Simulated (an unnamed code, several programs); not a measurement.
K2PtBr6 built on the vacancy-ordered double perovskite prototype, relaxed with r2SCAN in the unnamed code (plane waves, PAW): the symmetry is Fm-3m (No. 225, cubic); a = 10.380 Å in the conventional setting, 31.07 Å³ an atom. K has 12 Br at 3.67 Å; Pt has 6 Br at 2.48 Å; Br has 1 Pt at 2.48 Å and 4 K at 3.67 Å. The cell was then scaled with its shape and fractional coordinates held, which makes it stiffer than a relaxed compression. (Simulation; spin polarisation is off.)

```
V (Å³/atom)  E (meV/atom)
     29.206         14.75
     30.138          3.42
     31.070          0.00
     32.934         11.93
```

Question: Pass a cubic E = c₀ + c₁u + c₂u² + c₃u³, with u = V − 30.837 Å³, through these points.

Answer: c₀ = 0.18, c₁ = -1.700, c₂ = 4.018, c₃ = -0.2553 (meV and Å³).

Question: Where is the minimum, and what bulk modulus follows?

Answer: dE/du = 0 at u = +0.216, so V₀ = 31.05 Å³. B = V₀ d²E/dV² = 31.05 × (2c₂ + 6c₃u) = 31.05 × 7.705 = 239 meV/Å³, and 1 meV/Å³ is 0.16022 GPa: 38 GPa. A third-order Birch-Murnaghan fit to all five points gives 31.06 Å³ and 38 GPa.

Question: Predict the energy and the pressure at the withheld volume, 32.002 Å³.

Answer: With u = +1.165: E ≈ 3.25 meV and P = −dE/dV ≈ -1.06 GPa. The run gives 3.20 meV and, from its stress, -1.05 GPa.

Cost: 5 of the runs behind this (r2SCAN single point; inputs of 9 atoms) took 6.4 to 7.9 s of wall time each (median 6.6 s), on 2 threads of Intel Xeon Platinum 8375C (Ice Lake). Launch command: `dft run input.yaml --threads 2 --pin off --max-ram 3686MiB --backend cpu --events-out ev --progress --plain --runs-dir out`. The hosts were shared with other jobs. The unnamed code was a development build.
